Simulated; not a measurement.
## YPt$_{3}$: reading a single point

```
Pt Y
1.0
     4.03138    0.00914    0.00246
     0.00914    4.03865    0.01179
     0.00246    0.01179    4.06096
Pt Y
3 1
Direct
  0.95160 0.49233 0.48932
  0.47166 0.95611 0.48774
  0.53265 0.48161 0.96680
  0.98519 0.01967 0.01617
```

Single point with PBE, no spin polarisation. Cutoff 420 eV, PAW datasets, 5×5×5 (shifted by 0, 0.5, 0.5 steps) k mesh, fermi-dirac filling (width 0.1 eV).

Question: Which atom feels the largest force, and which way?

Answer: The largest is on Pt3: 3.38 eV/Å, components (-3.12, 0.56, 1.16). It makes 150° with the line to a nearest neighbour, Pt1 at 2.57 Å, pointing away from it.

Question: What do density and ELF say about some of the short contacts?

Answer: Pt–Pt at 2.57 Å: least valence density 0.56 e/Å³ and ELF 0.33 there. Pt–Y at 2.61 Å: least valence density 0.42 e/Å³ and ELF 0.20 there. These are pseudo-fields; inside the PAW spheres they differ from the all-electron ones.

Question: Is there a gap?

Answer: It is a metal, with about 2.8 states/eV a cell as the mean within 0.25 eV of the Fermi level, mostly Pt d (73 %).

Question: What does the stress say?

Answer: The pressure is 18.6 GPa (compression positive), so with the atoms held at these fractions the cell would first expand; the forces are large, so a full relaxation may end otherwise. The principal stresses 13.1, 20.5, 22.3 GPa differ, so its shape would change too.

Question: What is the formation energy?

Answer: -0.76 eV an atom against the elements' usual phases (free molecules for gases, crystals otherwise, with no correction for O₂ or N₂), so it is bound against them; other compounds may still compete. Relaxing would lower it.

Origin: a strained cell with displaced atoms, so it need not be a known compound. Caveats: the k mesh is coarse if the cell is a metal; atoms or cell far from equilibrium.

Run time: the run behind this (4 atoms in its input) took 28 s on 2 threads (processor not recorded). The program was a development build.
